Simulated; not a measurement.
All numbers below come from an electronic-structure code, DFT PBE, scalar-relativistic, plane waves, PAW. All cells share a 420 eV cutoff and Γ-centred k meshes spaced at most about 0.3 Å⁻¹ (about 0.25 or finer for metals, 2π included). Spin is collinear in cells that carry moments; the others ran without spin or lost their moments.

Each guess is relaxed in cell and atoms at zero pressure, on a coarse mesh first where it starts far from rest and then on a converged one. The steps can't lower the symmetry of the start, but it can rise. Energies are static (0 K, no zero-point motion).

Two unrelaxed guesses for Si4N:

A.

```cif
data_structure
_symmetry_space_group_name_H-M 'I4/m'
_symmetry_Int_Tables_number 87
_cell_length_a 5.8375
_cell_length_b 5.8375
_cell_length_c 3.6356
_cell_angle_alpha 90.000
_cell_angle_beta 90.000
_cell_angle_gamma 90.000
_cell_volume 123.89
loop_
_atom_site_label
_atom_site_type_symbol
_atom_site_symmetry_multiplicity
_atom_site_Wyckoff_symbol
_atom_site_fract_x
_atom_site_fract_y
_atom_site_fract_z
_atom_site_occupancy
Si1 Si 8 h 0.20000 0.60000 0.00000 1
N1 N 2 a 0.00000 0.00000 0.00000 1
```

B.

```cif
data_structure
_symmetry_space_group_name_H-M 'I4/mmm'
_symmetry_Int_Tables_number 139
_cell_length_a 4.1063
_cell_length_b 4.1063
_cell_length_c 10.2508
_cell_angle_alpha 90.000
_cell_angle_beta 90.000
_cell_angle_gamma 90.000
_cell_volume 172.85
loop_
_atom_site_label
_atom_site_type_symbol
_atom_site_symmetry_multiplicity
_atom_site_Wyckoff_symbol
_atom_site_fract_x
_atom_site_fract_y
_atom_site_fract_z
_atom_site_occupancy
Si1 Si 4 d 0.00000 0.50000 0.25000 1
Si2 Si 4 e 0.00000 0.00000 0.39572 1
N1 N 2 a 0.00000 0.00000 0.00000 1
```

Question: Which guess leads to the lower structure, and by how much?

Answer: A ends lower, by 0.44 eV/atom. A: I4/m at 12.4 Å³/atom → I4/mmm at 12.9 Å³/atom; B: I4/mmm at 17.3 Å³/atom → I4/mmm at 16.7 Å³/atom. Counting Si atoms around N (those within 1.25 times the shortest such distance or 1.15 times the sum of covalent radii; the shortest distance is added where it is long for a bond), the end of A has N 8 from 2.3 Å and the end of B has N 18 from 3.1 Å. The end of A and the end of B both hold Si–Si bonds in all directions. End of A. Conventional cell: a = 6.563 Å, c = 2.993 Å. Si has 2 N at 2.32 Å, 6 Si at 2.50–2.61 Å and 3 Si at 2.99–3.03 Å; N has 8 Si at 2.32 Å. End of B. Conventional cell: a = 4.300 Å, c = 9.029 Å. Around Si on a site of symmetry -4m2 lie 4 Si at 2.42 Å, 4 Si at 3.04 Å and 4 N at 3.12 Å; Si on a site of symmetry 4mm has 1 Si at 2.28 Å, 4 Si at 2.42 Å and 5 N at 3.25–3.37 Å; around N lie 18 Si at 3.12–3.37 Å (long contacts).

Ends held by symmetry can be saddle points. Neither end is the lowest form computed: that has space group P1 (No. 1) and lies 0.64 eV/atom below the better end. Even the lowest of the cells shown lies +0.74 eV/atom against the elements. Another magnetic order may lie lower. Some structure types and database cells were kept out of the candidates from the start, so a known form may be missing.
